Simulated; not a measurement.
Property card for Al$_{3}$Ga$_{2}$Sb$_{5}$

These are results of an electronic-structure code, DFT PBE, scalar-relativistic, plane waves, PAW, not measurements.

Plane waves to 420 eV, a k mesh through Γ of 12×12×12 on the computed 10-atom cell and Gaussian smearing (0.02 eV); no spin polarisation.

The structure is relaxed at this level of theory with its symmetry kept, and needn't be the ground state of this composition.

```
CELL_PARAMETERS angstrom
-2.19956 2.19956 15.54836
2.19956 -2.19956 15.54836
2.19956 2.19956 -15.54836
ATOMIC_POSITIONS crystal
Al 0.89979 0.89979 0.00000
Al 0.50000 0.50000 0.00000
Al 0.10021 0.10021 0.00000
Ga 0.70019 0.70019 0.00000
Ga 0.29981 0.29981 0.00000
Sb 0.34982 0.84982 0.50000
Sb 0.94990 0.44990 0.50000
Sb 0.55010 0.05010 0.50000
Sb 0.15018 0.65018 0.50000
Sb 0.75000 0.25000 0.50000
```

| Property | Result |
| --- | --- |
| Space group | I-4m2 (No. 119) |
| Volume per atom | 203.1 bohr³ |
| Formation energy from the elements' standard states (uncorrected) | -0.169 eV/atom |
| Kohn–Sham band gap | 0.56 eV, direct at Γ |
| Orbital (Löwdin) character of the top 1 eV of the valence band | Sb 5p 70 %, Al 3p 14 %, Ga 4p 13 % |
| Orbital (Löwdin) character of the lowest 1 eV of the conduction band | Sb 5p 28 %, Al 3p 17 %, Ga 4s 16 %, Sb 5s 13 %, Ga 4p 10 %, Al 3s 9 %, unprojected 6 % |
| Electron masses at the edge by direction of the standard setting (m_e; one valley, along these axes only; no spin-orbit coupling) | x: 0.042; y: 0.042; z: 0.044 |
| Hole masses at the edge by direction of the standard setting (m_e; one valley, along these axes only; no spin-orbit coupling) | x: 2.5, 0.098, 0.051; y: 2.5, 0.098, 0.051; z: 0.34, 0.34, 0.042 |
| Bader charge by site (e) | Al (2 in the cell) 1.63, Al (1 in the cell) 1.63, Ga (2 in the cell) 0.33, Sb (2 in the cell) -0.99, Sb (2 in the cell) -1.63, Sb (1 in the cell) -0.32 |

Spin-orbit coupling is left out, which matters for the bands of heavy elements.

The cell was found from a structure generator's guess, not taken from experiment. Kohn–Sham gaps at this level usually fall short of measured ones. Löwdin shares on free-atom orbitals overweight diffuse shells in the empty bands.

Wall times with 10 atoms in the input, where recorded: PBE cell relaxation, 8.4 min; PBE single point, 13 min. They ran on 4 threads of Intel Xeon at 2.5 GHz (Skylake/Cascade Lake). Launch command: `dft run input.yaml --threads 4 --pin off --max-ram 8192MiB --backend cpu --events-out ev --progress --plain --runs-dir out`. This isn't a like-for-like benchmark. The hosts were shared with other jobs. The program was a development build.
